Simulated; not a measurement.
Input

```yaml
crystal:
  lattice:
    - [2.9295905682, 0.0, 0.0]
    - [0.0, 2.9295905682, 0.0]
    - [0.0, 0.0, 2.9295905682]
  atoms:
    - { symbol: Zr, position: [0.0, 0.0, 0.0] }
hamiltonian:
  xc: revpbe
  pseudopotentials:
    kind: paw
    paw:
      Zr: "pseudopotentials/Zr.paw"
basis:
  ecutwfc: 420
  fft_grid_basis: typed
kpoints:
  mp_grid: { grid: [11, 11, 11], shift: [0, 0, 0] }
magnetization:
  spin_polarized: false
scf:
  occupations: { method: fermi_dirac, width: 0.1 }
relax:
  max_steps: 60
  f_tol: 0.01
  cell: {}
```

Output

```
Engine: dft, aarch64-unknown-linux-gnu
Pseudopotentials: kind: paw
Pseudopotential: Zr, paw, valence charge 12, recommended cutoff 420 eV (normal) 
Functional definition: revPBE
  parameter kappa = 1.245
  parameter beta = 0.06672455060314922
  exchange = pbe_x(kappa = kappa, mu = beta*pi^2/3)
  correlation = pbe_c(beta = beta)
Crystal: 1 atoms, lattice volume = 25.143 Å³
Basis set: ecut = 420 eV, 461 PW (Γ), exchange–correlation on 40×40×40 points (8 copies of the dense FFT grid, shifted against one another)
Bands: 10, of which v1, the nominal top of the filled ones, is band 6 counted from 1 (5 counted from 0)
Symmetry: 48 space group operations
Space group: Pm-3m (ITA 221), of the structure as read, at distance tolerance 2.9e-5 Å
k-points: 56 of 1331
Non-local potential: Zr, projectors of the file, l = 0: 3, l = 1: 2, l = 2: 2, l = 3: 2
PAW form: soft (Blöchl's): semilocal exchange-correlation on the pseudo side does not see the compensation charge
PAW frozen core: Zr, regenerated for the run's functional, and the local potential with it (the file was generated under x = pbe(κ = 0.804, μ = 0.2195149727645171), c = pbe(β = 0.06672455060314922))
PAW one-centre angular grid: Zr, 590 points (default); XC on 64 Gauss nodes
Initial density: superposition of atomic densities (neutral atoms: chi_scale 0, normalization atom), corrected by the library's trained network
Initial wavefunctions: pseudopotential atomic-orbital guess
Functional: x = revpbe(κ = 1.245, μ = 0.2195149727645171), c = pbe(β = 0.06672455060314922)
SCF iter   1: F=—  HF=-4187.843730 eV  |F-HF|=—  |Δ(HF+E_count)|=         —  Δρ=3.87e-3  dr2=4.81e-3  ethr=1.77e-3  ⟨swp⟩=5.1  Hψ=3149  notcnv=0
SCF iter   2: F=—  HF=-4187.842438 eV  |F-HF|=—  |Δ(HF+E_count)|=   1.29e-3  Δρ=2.26e-3  dr2=1.58e-3  ethr=4.01e-5  ⟨swp⟩=1.0  Hψ=1008  notcnv=0
SCF iter   3: F=—  HF=-4187.842272 eV  |F-HF|=—  |Δ(HF+E_count)|=   1.66e-4  Δρ=2.39e-4  dr2=8.19e-6  ethr=1.32e-5  ⟨swp⟩=2.2  Hψ=748  notcnv=0
SCF iter   4: F=—  HF=-4187.842300 eV  |F-HF|=—  |Δ(HF+E_count)|=   2.78e-5  Δρ=5.34e-5  dr2=2.90e-7  ethr=6.82e-8  ⟨swp⟩=2.5  Hψ=909  notcnv=0
iter 5 did not close the SCF: its close was put off for the readings that it lacked (scf_convergence_deferred on its scf_iter line)
SCF iter   5: F=-4187.842300 eV  HF=-4187.842300 eV  |F-HF|=9.76e-10  |Δ(HF+E_count)|=   9.03e-8  Δρ=1.17e-5  dr2=1.29e-8  ethr=2.42e-9  ⟨swp⟩=2.0  Hψ=911  notcnv=0
SCF iter   6: F=-4187.842300 eV  HF=-4187.842300 eV  |F-HF|=3.91e-11  |Δ(HF+E_count)|=   2.40e-9  Δρ=6.37e-7  dr2=8.48e-11  ethr=1.08e-10  ⟨swp⟩=1.6  Hψ=1743  notcnv=0
SCF 1 converged in 6 iterations: F = -4187.842300 eV  dr2 = 8.48e-11
relax step   1: F+E_penalty+E_count = -4187.84229988 eV  Δ(F+E_penalty+E_count) = +0.000e0 eV  max|allowed force component| = 0.000e0 eV/Å  Δτ_max = 0.0000 Å  P = +0.268 GPa  Ω = 25.143 Å³  (6 SCF iters, dr2 threshold 1.00e-7 eV, accepted)
Crystal: 1 atoms, lattice volume = 25.310 Å³
Basis set: ecut = 420 eV, 485 PW (Γ), exchange–correlation on 40×40×40 points (8 copies of the dense FFT grid, shifted against one another)
Initial density: handed on by an earlier stage of this run
Initial wavefunctions: those handed on with the density
iter 1 solved again at ethr=5.18e-8 eV; its pass at ethr=3.10e-3 eV (dr2=6.21e-6 eV) is discarded
SCF iter   1: F=—  HF=-4187.842315 eV  |F-HF|=—  |Δ(HF+E_count)|=         —  Δρ=1.78e-4  dr2=4.96e-6  ethr=5.18e-8  ⟨swp⟩=2.0  Hψ=3837  notcnv=0
SCF iter   2: F=—  HF=-4187.842343 eV  |F-HF|=—  |Δ(HF+E_count)|=   2.79e-5  Δρ=7.44e-5  dr2=8.97e-7  ethr=4.13e-8  ⟨swp⟩=1.0  Hψ=560  notcnv=0
SCF iter   3: F=-4187.842343 eV  HF=-4187.842343 eV  |F-HF|=5.38e-10  |Δ(HF+E_count)|=   6.20e-8  Δρ=6.76e-6  dr2=5.84e-9  ethr=8.33e-10  ⟨swp⟩=2.9  Hψ=2111  notcnv=0
SCF 2 converged in 3 iterations: F = -4187.842343 eV  dr2 = 5.84e-9
relax step   2: F+E_penalty+E_count = -4187.84234277 eV  Δ(F+E_penalty+E_count) = -4.288e-5 eV  max|allowed force component| = 0.000e0 eV/Å  Δτ_max = 0.0000 Å  P = -0.152 GPa  Ω = 25.310 Å³  energy of the carried Pulay correction = -1.665e-5 eV  (3 SCF iters, dr2 threshold 1.00e-7 eV, accepted)
Crystal: 1 atoms, lattice volume = 25.249 Å³
iter 1 solved again at ethr=6.48e-9 eV; its pass at ethr=3.10e-3 eV (dr2=7.77e-7 eV) is discarded
SCF iter   1: F=—  HF=-4187.842351 eV  |F-HF|=—  |Δ(HF+E_count)|=         —  Δρ=6.11e-5  dr2=6.17e-7  ethr=6.48e-9  ⟨swp⟩=2.0  Hψ=3797  notcnv=0
SCF iter   2: F=—  HF=-4187.842378 eV  |F-HF|=—  |Δ(HF+E_count)|=   2.68e-5  Δρ=2.51e-5  dr2=1.07e-7  ethr=5.14e-9  ⟨swp⟩=1.0  Hψ=560  notcnv=0
SCF iter   3: F=-4187.842378 eV  HF=-4187.842378 eV  |F-HF|=3.05e-10  |Δ(HF+E_count)|=   3.97e-9  Δρ=1.71e-6  dr2=1.76e-10  ethr=4.80e-10  ⟨swp⟩=4.0  Hψ=1826  notcnv=0
SCF 3 converged in 3 iterations: F = -4187.842378 eV  dr2 = 1.76e-10
relax step   3: F+E_penalty+E_count = -4187.84237756 eV  Δ(F+E_penalty+E_count) = -3.479e-5 eV  max|allowed force component| = 0.000e0 eV/Å  Δτ_max = 0.0000 Å  P = -0.001 GPa  Ω = 25.249 Å³  energy of the carried Pulay correction = -1.062e-5 eV  (3 SCF iters, dr2 threshold 5.76e-8 eV, accepted)
Initial wavefunctions: pseudopotential atomic-orbital guess (no wavefunctions were taken with the density)
iter 1 solved again at ethr=1.89e-8 eV; its pass at ethr=3.10e-3 eV (dr2=2.26e-6 eV) is discarded
SCF iter   1: F=—  HF=-4187.842360 eV  |F-HF|=—  |Δ(HF+E_count)|=         —  Δρ=1.04e-5  dr2=1.07e-9  ethr=1.89e-8  ⟨swp⟩=3.1  Hψ=4919  notcnv=0
SCF iter   2: F=—  HF=-4187.842388 eV  |F-HF|=—  |Δ(HF+E_count)|=   2.81e-5  Δρ=5.26e-6  dr2=2.40e-10  ethr=8.94e-12  ⟨swp⟩=2.6  Hψ=992  notcnv=0
SCF iter   3: F=-4187.842388 eV  HF=-4187.842388 eV  |F-HF|=3.30e-10  |Δ(HF+E_count)|=   2.84e-8  Δρ=5.65e-7  dr2=5.01e-12  ethr=1.00e-12  ⟨swp⟩=3.8  Hψ=2542  notcnv=0
SCF 4 converged in 3 iterations: F = -4187.842388 eV  dr2 = 5.01e-12
relax step   4: F+E_penalty+E_count = -4187.84238822 eV  Δ(F+E_penalty+E_count) = -1.066e-5 eV  max|allowed force component| = 0.000e0 eV/Å  Δτ_max = 0.0000 Å  P = -0.001 GPa  Ω = 25.249 Å³  stress off target by 5.54e-4 GPa  SCF on the basis re-selected at this cell (its energy is not comparable with the rows above)  (3 SCF iters)
basis re-selected at this cell: Δ(F+E_penalty+E_count) = -1.066e-5 eV, ΔP = +0.000 GPa vs the last step (what re-selecting the basis moved, of the pressure what is left beyond the Pulay correction that the steps carried, after the strain that the cell walked since its last selection, with what the two solves' SCF thresholds leave and, on support functions, any second-order correction that the steps lacked; it is no measure of the basis error at this ecutwfc). This SCF's stress stands 5.54e-4 GPa from its target on what of the cell is left free (relax.cell.stress_tol is 5.00e-2 GPa) and its largest allowed force component is 0.00e0 eV/Å (relax.f_tol is 1.00e-2 eV/Å): within both
SCF converged after 3 iterations
Free energy (F): -4187.842388 eV
Harris-Foulkes:  -4187.842388 eV  (|F-HF|=3.30e-10)
Internal energy: -4187.783706 eV  (E = F + TS)
E sigma→0 (E₀):  -4187.813047 eV
Entropy (-TS):   -0.058682 eV (-58.682 meV/atom)
Fermi energy:    12.485569 eV
--- Per-component energies (eV) ---
  E_band       = -112.344528
  E_kinetic    = 332.921692
  E_local      = -702.025974  (includes V_loc(G=0)·N_el)
  E_nonlocal   = 81.538249
  E_hartree    = 222.898447
  E_xc         = -161.131322
  E_vxc        = -190.000135  (∫ρ·V_xc dr)
  E_paw        = -2959.224143  (= ΣΔE_a)
  E_vpaw       = -80.575241  (= ΣTr[D̂ρ^β])
  E_aug_tail   = 0.000025  (compensation charges beyond the density's cutoff)
  E_ewald      = -1002.704798
  E_core_change = -0.055881  (= ΣΔE_core)
  E_smearing   = -0.058682  (= −TS)
  E_closure    = 0.000000  (closes the sum)
  Σ components = -4187.842388   (vs F -4187.842388, Δ=0.00e0)
--- Forces (eV/Å), atoms counted from 1 ---
  atom   1  Zr    -0.00000000    -0.00000000    -0.00000000
  max |Σ_I F_I| component: 1.54e-32 eV/Å
--- Stress (GPa, compression-positive) ---
       -0.000554      -0.000000      -0.000000
       -0.000000      -0.000554      -0.000000
       -0.000000      -0.000000      -0.000554
  P = ⅓ Tr σ = -0.0006 GPa (-0.006 kbar)
--- Relaxed structure (3 steps of the walk, 3 accepted, 1 SCFs on fresh bases) ---
  F+E_penalty+E_count = -4187.84238822 eV   max|allowed force component| = 0.000e0 eV/Å   (the final SCF, on the basis selected at the relaxed cell)
  cell:  # Å, volume = 25.2492 Å³
    - [2.933702529374625, -3.209883240645393e-35, -6.419766481290786e-35]
    - [-6.419766481290786e-35, 2.933702529374625, -6.419766481290786e-35]
    - [-6.419766481290786e-35, -6.419766481290786e-35, 2.933702529374625]
  atoms:
    - { symbol: Zr, position: [0.0, 0.0, 0.0] }
```

The revPBE relaxation behind this needed 1.3 s (wall time) on 2 threads of Arm Neoverse V2. The host was shared with other jobs. The program was a development build.
